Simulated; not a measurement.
## EuCo2As2 with scf.occupations.method, scf.occupations.width changed

Computed with a plane-wave PAW code (scalar-relativistic, PAW set soft_2): PBEsol, collinear spin, 420 eV cutoff, k-mesh 12×12×12. These are the settings of the reference run.

Cell:

```
Eu Co As
1.0
    -1.97885    1.97885    5.10588
     1.97885   -1.97885    5.10588
     1.97885    1.97885   -5.10588
Eu Co As
1 2 2
Direct
  0.00000 0.00000 0.00000
  0.75000 0.25000 0.50000
  0.25000 0.75000 0.50000
  0.36531 0.36531 0.00000
  0.63469 0.63469 0.00000
```

The reference run of this cell is solved again as a single point with these keys changed:

| key | reference run | changed run |
| --- | --- | --- |
| scf.occupations.method | gaussian | cold |
| scf.occupations.width | 0.05 | 0.01 |

Problem. Does this change matter?

Solution. 

| quantity | reference run | changed run |
| --- | --- | --- |
| energy, changed less reference (meV an atom) | 0 | 0.0 |
| pressure (GPa) | 0.0 | 0.0 |
| largest force (eV/Å) | 0.00 | 0.01 |
| gap on the mesh (eV) | 0.00 | 0.00 |
| moment of the cell (μB) | 8.23 | 8.24 |

The results hardly move, so these settings together matter little here. It took 27 iterations.

Caveats: the reference run: 4f shell without a U, which puts 4f levels too near the Fermi level; the reference run: open f or d shells may hold a state above the lowest; a single point, atoms not relaxed again.

Of two timed runs behind this (inputs of 5 atoms), the shorter needed 32 s of wall time and the longer 82 s, on 8 threads of Arm Neoverse V1. Among them: PBEsol cell relaxation, 82 s. Launch command: `dft run input.yaml --threads 8 --pin off --max-ram 14336MiB --backend cpu --events-out ev --progress --plain --runs-dir out`. The hosts were shared, so the times are rough. The program was a development build.
